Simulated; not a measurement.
**Energy ranking of Ti₂Te₃Pt structures**

Level of theory: DFT PBE, scalar-relativistic, plane waves, PAW. All cells share a 420 eV cutoff and Γ-centred k meshes spaced at most about 0.3 Å⁻¹ (about 0.25 or finer for metals, 2π included). Spin is collinear in cells that carry moments; the others ran without spin or lost their moments.

Energies over the elements count from the elements' standard structures at the same level, with no fitted energy shifts.

Temperature and zero-point effects are left out. Only the structures computed here compete, so a lower one can exist. Spin–orbit coupling, which can matter for Pt and Te, is left out. The reference form of Te is held partly by dispersion forces, which this level lacks. The magnetic state reached may not be the lowest.

Invented guesses were relaxed alike, and ends that match in structure, energy and magnetic state were merged. ΔE counts from the first row. Coordination counts Te atoms around Pt and Ti (those within 1.25 times the shortest such distance or 1.15 times the sum of covalent radii; a plus sign parts nearer from farther groups; the shortest distance is added where it is long for a bond; a slash parts the counts of unlike sites). The ends were matched against large subsets of the Crystallography Open Database and the Materials Project, so a missing match doesn't prove that a structure is unreported.

```csv
#,reached from,type and space group,atoms,Å³/atom,coordination,ΔE (meV/atom),gap on mesh (eV),moments,in databases
1,Hf2CuSb3 type (P-4m2),P-4m2 (No. 115),6,20.9,"Ti 7, Pt 4",0,0.00,none,no match
2,random cell,R3m (No. 160),6,27.8,"Ti 3/6, Pt 9+3 from 3.6 Å",536,0.00,none,no match
3,ErB2Rh3 type (P6/mmm),P6/mmm (No. 191),6,27.3,"Ti 6, Pt 12 from 4.1 Å",908,0.00,"parallel, 0.7 μB",no match
4,ErCo3Ge2 type (P6mm),P6mm (No. 183),6,23.7,"Ti 6, Pt 6+6 from 3.5 Å",920,0.00,none,no match
```

The lowest: Space group P-4m2 (No. 115), tetragonal, a = 3.900 Å, c = 8.254 Å. Ti has 2 Pt at 2.90 Å and 7 Te at 2.90–2.99 Å; Te on a site of symmetry -4m2 is surrounded by 4 Pt at 2.76 Å and 4 Ti at 2.90 Å; Te on a site of symmetry 2mm has 5 Ti at 2.92–2.99 Å; Pt has 4 Te at 2.76 Å and 4 Ti at 2.90 Å. Its energy over the elements is −0.57 eV/atom. Whether it is stable depends on the other phases of the system, which aren't compared here. An observed structure of this formula, if there is one, may be missing.

```xyz
6
Lattice="3.8996 0.0000 0.0000 0.0000 3.8996 0.0000 0.0000 0.0000 8.2537" Properties=species:S:1:pos:R:3 pbc="T T T"
Ti    0.0000    1.9498    6.1074
Ti    1.9498    0.0000    2.1463
Te    1.9498    1.9498    0.0000
Te    0.0000    1.9498    3.1192
Te    1.9498    0.0000    5.1345
Pt    0.0000    0.0000    0.0000
```

The second: Space group R3m (No. 160), trigonal, a = 7.590 Å, c = 10.017 Å. Around Ti on its first site lie 6 Te at 2.75–2.76 Å and 1 Ti at 3.16 Å; Ti on its second site has 1 Pt at 2.20 Å, 3 Te at 2.73 Å and 1 Ti at 3.16 Å; around Te lie 3 Ti at 2.73–2.76 Å; Pt has 1 Ti at 2.20 Å. Counting Te atoms around Pt and Ti, the first has Ti 7, Pt 4 and the second has Ti 3/6, Pt 9+3 from 3.6 Å. Cells relaxed within their symmetry can be saddle points.

```
CELL_PARAMETERS angstrom
3.79486 2.19097 3.33887
-3.79486 2.19097 3.33887
0.00000 -4.38193 3.33887
ATOMIC_POSITIONS crystal
Ti 0.05548 0.05548 0.05548
Ti 0.74031 0.74031 0.74031
Te 0.06677 0.55554 0.06677
Te 0.06677 0.06677 0.55554
Te 0.55554 0.06677 0.06677
Pt 0.52026 0.52026 0.52026
```

Some structure types and database cells were kept out of the candidates from the start, so a known form may be missing.
